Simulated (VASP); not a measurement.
Here is a VASP 6.6.1 calculation.

The input INCAR:

```
SYSTEM = AlCl
  PREC = Accurate
  ENCUT = 600
  EDIFF = 1E-7
  ISMEAR = -1
  SIGMA = 0.05
  LREAL = .False.
  LASPH = .True.
  NELM = 80
  ALGO = Fast
  ISIF = 3
  LWAVE = .False.
  LCHARG = .False.
  GGA = PE
  IVDW = 263
  IBRION = 2
  NSW = 60
  EDIFFG = -0.02
```

The input KPOINTS:

```
regular mesh
0
Gamma
  8 8 8
  0 0 0
```

POSCAR

```
AlCl
1.0
    0.0000000000      2.8486347600      2.8486347600
    2.8486347600      0.0000000000      2.8486347600
    2.8486347600      2.8486347600      0.0000000000
Al Cl
1 1
Direct
    0.5000000000      0.5000000000      0.5000000000
    0.0000000000      0.0000000000      0.0000000000
```

Potentials or basis: VASP PAW PBE potentials, release 64 (Al, Cl).

The run is started by

```console
$ cat potpaw_PBE.64/Al/POTCAR potpaw_PBE.64/Cl/POTCAR > POTCAR
$ mpirun -np 1 vasp_std > vasp.out
```

Q: What does it give for the Hirshfeld charges?

A: Al +0.12; Cl -0.12 e.

Q: Predict the relaxed cell.

A: a = 4.242 Å, b = 4.242 Å, c = 4.242 Å, α = 60.00°, β = 60.00°, γ = 60.00°.

Q: Estimate the band gap on the k mesh.

A: 0.38 eV, direct.

The path:
| step | energy change (eV) | largest force (eV/Å) | pressure (GPa) | volume (Å³) |
| --- | --- | --- | --- | --- |
| 1 | 0.0000 | 0.0000 | 4.30 | 46.23 |
| 2 | -0.0681 | 0.0000 | 1.60 | 50.51 |
| 3 | -0.0811 | 0.0000 | 0.16 | 53.60 |
| 4 | -0.0809 | 0.0000 | 0.03 | 53.98 |

Caveat: the volume moved by over 15 % at a fixed basis, so the end points are rough. PBE gaps usually lie below the measured ones, often by a third to a half.

Time and hardware: the VASP run behind this (2 atoms in its input) took 2 min of wall time on one MPI rank of Intel Xeon Platinum 8488C (Sapphire Rapids). The host was shared with other jobs.
